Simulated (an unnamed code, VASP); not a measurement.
This is a calculation of TiO for the unnamed code.

The input input.yaml:

```yaml
crystal:
  lattice:
    - [3.00939, 0.0, 0.0]
    - [0.0, 3.00939, 0.0]
    - [0.0, 0.0, 3.68042]
  atoms:
    - { symbol: Ti, position: [0.0, 0.0, 0.0] }
    - { symbol: O, position: [0.0, 0.0, 0.5] }
hamiltonian:
  xc: { exchange: pbe, correlation: pbe, exx: { coeff: 0.15, omega: 0.2 } }
  pseudopotentials: { kind: paw }
kpoints:
  mp_grid: { grid: [5, 5, 4] }
scf:
  occupations: { method: fermi_dirac, width: 0.05 }
output:
  forces: true
  stress: true
  eigenvalues: true
```

Potentials or basis: unnamed-code PAW.

Launch:

```bash
$ dft run input.yaml --threads 1 --pin off --max-ram 3584MiB --backend cpu --events-out ev --progress --plain --runs-dir out
```

Q: Set up the same calculation for VASP 6.6.1. Potentials there: VASP PAW PBE potentials, release 64 (Ti_sv, O).

A: As run (the cutoff follows the program's own potentials):

File POSCAR:

```
TiO
1.0
    3.0093900000      0.0000000000      0.0000000000
    0.0000000000      3.0093900000      0.0000000000
    0.0000000000      0.0000000000      3.6804200000
Ti O
1 1
Direct
    0.0000000000      0.0000000000      0.0000000000
    0.0000000000      0.0000000000      0.5000000000
```

The input INCAR.step1:

```
SYSTEM = TiO
PREC = Accurate
ENCUT = 520
EDIFF = 1E-5
ISMEAR = -1
SIGMA = 0.05
LREAL = .False.
LASPH = .True.
NELM = 100
ALGO = Normal
ISIF = 2
LWAVE = .True.
LCHARG = .False.
NBANDS = 16
GGA = PE
```

INCAR.step2

```
SYSTEM = TiO
PREC = Accurate
ENCUT = 520
EDIFF = 1E-7
ISMEAR = -1
SIGMA = 0.05
LREAL = .False.
LASPH = .True.
NELM = 100
ALGO = Normal
ISIF = 2
LWAVE = .False.
LCHARG = .False.
GGA = PE
LHFCALC = .True.
HFSCREEN = 0.2
AEXX = 0.15
PRECFOCK = Fast
NBANDS = 16
ISTART = 1
```

The input KPOINTS:

```
Automatic mesh
0
Gamma
  5 5 4
  0 0 0
```

Potentials or basis: VASP PAW PBE potentials, release 64 (Ti_sv, O).

Launch:

```sh
$ cat potpaw_PBE.64/Ti_sv/POTCAR potpaw_PBE.64/O/POTCAR > POTCAR
$ cp INCAR.step1 INCAR
$ mpirun -np 1 vasp_std > vasp.out
$ cp INCAR.step2 INCAR
$ mpirun -np 1 vasp_std > vasp.out
```

Both were run:

|  | VASP | unnamed code | unnamed code less VASP |
| --- | --- | --- | --- |
| gap on the k mesh at the Fermi level (eV) | none | none | - |
| pressure (GPa) | -1.8 | -2.0 | -0.20 |
| largest component of the traceless stress (GPa) | 3.12 | 3.90 | +0.778 |

A gap of «none» marks a metal or a gap that the smearing closes. The functional is the same, so the differences come from potentials, cutoffs and numerics.

Caveats: the k mesh is coarse (spacing up to 0.43 Å⁻¹), so the values aren't converged, least of all with exact exchange; the PAW data sets were made with another functional, which shifts forces and pressure a little (VASP); the PAW data sets come from PBE, with cores solved anew for the run's functional, which leaves a small shift of forces and pressure (unnamed code); the thresholds are loose for stress (unnamed code).

How long it took:

- unnamed code: 21 s of wall time on 1 thread of an Intel Xeon at 2.3 GHz, started by `dft run input.yaml --threads 1 --pin off --max-ram 3584MiB --backend cpu --events-out ev --progress --plain --runs-dir out`.

Each run was timed once on a shared host, so it is rough. A run may also have computed things that aren't shown. The unnamed code was a development build.
